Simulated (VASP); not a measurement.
**VASP 6.6.1 run: BP**

INCAR

```
NELM = 120
ENCUT = 520
IBRION = -1
LASPH = .TRUE.
LCHARG = .FALSE.
ISIF = 2
SIGMA = 0.02
LREAL = .FALSE.
METAGGA = RSCAN
PREC = Accurate
LWAVE = .FALSE.
ISMEAR = -1
NSW = 0
NBANDS = 11
EDIFF = 1E-7
```

KPOINTS

```
KPOINTS created by Atomic Simulation Environment
0
Monkhorst-Pack
8 8 8
0 0 0
```

POSCAR

```
B  P
 1.0000000000000000
    -0.0407000000000000    2.2532999999999999    2.1894999999999998
     2.2153999999999998   -0.0424000000000000    2.1911999999999998
     2.1730999999999998    2.2126999999999999   -0.0002000000000000
 B   P
   1   1
Cartesian
  2.1913829799999998  2.2465101999999999  0.2453413800000000
  2.1145008700000001  2.1085532700000003  2.2555486200000003
```

The recommended PBE PAW datasets give the neutral cell 8 valence electrons.

Command

```
mpirun -np 1 vasp_std
```

OSZICAR

```
N       E                     dE             d eps       ncg     rms          rms(c)
DAV:   1     0.124330220984E+01    0.12433E+01   -0.37903E+03  5640   0.650E+02
DAV:   2    -0.182578594401E+02   -0.19501E+02   -0.18811E+02  7275   0.106E+02
DAV:   3    -0.188078357709E+02   -0.54998E+00   -0.54216E+00  6907   0.150E+01
DAV:   4    -0.188096097900E+02   -0.17740E-02   -0.17738E-02  6508   0.100E+00
DAV:   5    -0.188096154896E+02   -0.56996E-05   -0.56989E-05  6823   0.565E-02    0.594E+00
DAV:   6    -0.172579417803E+02    0.15517E+01   -0.54494E-01  6326   0.373E+00    0.353E+00
DAV:   7    -0.172726049407E+02   -0.14663E-01   -0.72493E-02  7201   0.153E+00    0.121E+00
DAV:   8    -0.172777568446E+02   -0.51519E-02   -0.66225E-03  6116   0.557E-01    0.189E-01
DAV:   9    -0.172781591203E+02   -0.40228E-03   -0.45871E-04  6573   0.168E-01    0.870E-02
DAV:  10    -0.172781520078E+02    0.71125E-05   -0.63462E-05  6483   0.423E-02    0.272E-02
DAV:  11    -0.172781532837E+02   -0.12760E-05   -0.55251E-06  6378   0.173E-02    0.728E-03
DAV:  12    -0.172781534838E+02   -0.20011E-06   -0.14899E-07  5657   0.293E-03    0.238E-03
DAV:  13    -0.172781534972E+02   -0.13317E-07   -0.18663E-08  3134   0.116E-03
   1 F= -.17278153E+02 E0= -.17277960E+02  d E =-.386824E-03
```

From OUTCAR

```
k-points           NKPTS =    256   k-points in BZ     NKDIM =    256   number of bands    NBANDS=     11

   NELECT =       8.0000    total number of electrons

   dimension x,y,z NGX =    24 NGY =   24 NGZ =   24
   dimension x,y,z NGXF=    48 NGYF=   48 NGZF=   48

  energy-cutoff  :      520.00
  volume of cell :       21.86
      direct lattice vectors                 reciprocal lattice vectors
    -0.040700000  2.253300000  2.189500000    -0.221769948  0.217821648  0.228434091
     2.215400000 -0.042400000  2.191200000     0.221618893 -0.217632032  0.228093239
     2.173100000  2.212700000 -0.000200000     0.230085807  0.225947883 -0.228254795

 k-points in reciprocal lattice and weights: KPOINTS created by Atomic Simulation Env
   0.06250000  0.06250000  0.06250000       0.004
   0.18750000  0.06250000  0.06250000       0.004
   0.31250000  0.06250000  0.06250000       0.004
   0.43750000  0.06250000  0.06250000       0.004
  -0.43750000  0.06250000  0.06250000       0.004
  -0.31250000  0.06250000  0.06250000       0.004
  -0.18750000  0.06250000  0.06250000       0.004
  -0.06250000  0.06250000  0.06250000       0.004
   ...

 E-fermi :   8.4560

 k-point     1 :       0.0625    0.0625    0.0625
  band No.  band energies     occupation
      1      -8.3226      2.00000
      2       7.8261      2.00000
      3       8.1963      2.00000
      4       8.7756      0.00000
      5      13.8697      0.00000
      6      15.1117      0.00000
      7      15.2721      0.00000
      8      16.6633      0.00000
      9      17.5025      0.00000
     10      18.1259      0.00000
     11      19.5053      0.00000

 k-point     2 :       0.1875    0.0625    0.0625
  band No.  band energies     occupation
      1      -7.8943      2.00000
      2       5.8093      2.00000
      3       7.8136      2.00000
      4       8.6662      0.00005
      5      13.6831      0.00000
      6      14.2305      0.00000
      7      15.5889      0.00000
      8      16.2485      0.00000
      9      17.5942      0.00000
     10      18.4867      0.00000
     11      20.0036      0.00000

 k-point     3 :       0.3125    0.0625    0.0625
  band No.  band energies     occupation
      1      -6.8410      2.00000
      2       2.5080      2.00000
      3       7.6268      2.00000
      4       8.6182      0.00060
      5      12.0276      0.00000
      6      12.9084      0.00000
      7      14.9125      0.00000
      8      16.9330      0.00000
      9      18.6138      0.00000
     10      19.6625      0.00000
     11      22.5339      0.00000

 k-point     4 :       0.4375    0.0625    0.0625
  band No.  band energies     occupation
      1      -5.2474      2.00000
      2      -0.5306      2.00000
      3       7.7942      2.00000
      4       8.3340      1.99553
      5      11.0384      0.00000
      6      11.5986      0.00000
      7      14.5618      0.00000
      8      16.3253      0.00000
      9      21.0185      0.00000
     10      22.4801      0.00000
     11      25.0352      0.00000

 k-point     5 :      -0.4375    0.0625    0.0625
  band No.  band energies     occupation
      1      -4.2361      2.00000
      2      -1.9166      2.00000
      3       7.6858      2.00000
      4       8.5642      0.00893
      5      10.2400      0.00000
      6      11.6902      0.00000
      7      14.5272      0.00000
      8      15.9948      0.00000
      9      22.8447      0.00000
     10      24.0971      0.00000
     11      24.9494      0.00000

 ...

  Total       -1.7508259     -1.5386779     -0.3660685      0.1816809     -0.0822637      0.0298369
  in kB     -128.3076212   -112.7605545    -26.8269801     13.3143118     -6.0286148      2.1865704
  external PRESSURE =     -89.2983853 kB  Pullay stress =       0.0000000 kB

 POSITION                                       TOTAL-FORCE (eV/Angst)
 -----------------------------------------------------------------------------------
      2.19138      2.24651      0.24534         0.271640      0.626441      0.086308
      2.11450      2.10855      2.25555        -0.271640     -0.626441     -0.086308
 -----------------------------------------------------------------------------------
    total drift:                                0.000026     -0.000050     -0.000113

  FREE ENERGIE OF THE ION-ELECTRON SYSTEM (eV)
  ---------------------------------------------------
  free  energy   TOTEN  =       -17.2781534972 eV

  energy  without entropy=      -17.2777666732  energy(sigma->0) =      -17.27796009
```

It converged. Results: gap between bands v and c on the k mesh -3.56 eV (bands overlap: a metal); least direct gap on the k mesh 0.50 eV; pressure -8.9 GPa; largest force 0.69 eV/Å. Band v is the last that the valence electrons fill when counted band by band, and c is the next.

The shifted mesh misses Γ, so a band edge there is missed.

On sound settings PBE gives a gap of -4.56 eV on its mesh and a pressure of -8.1 GPa for the intended cell.

The run took about 1.9 min on one core of a shared host (Intel Xeon Platinum 8488C) and held 0.18 GiB at most.
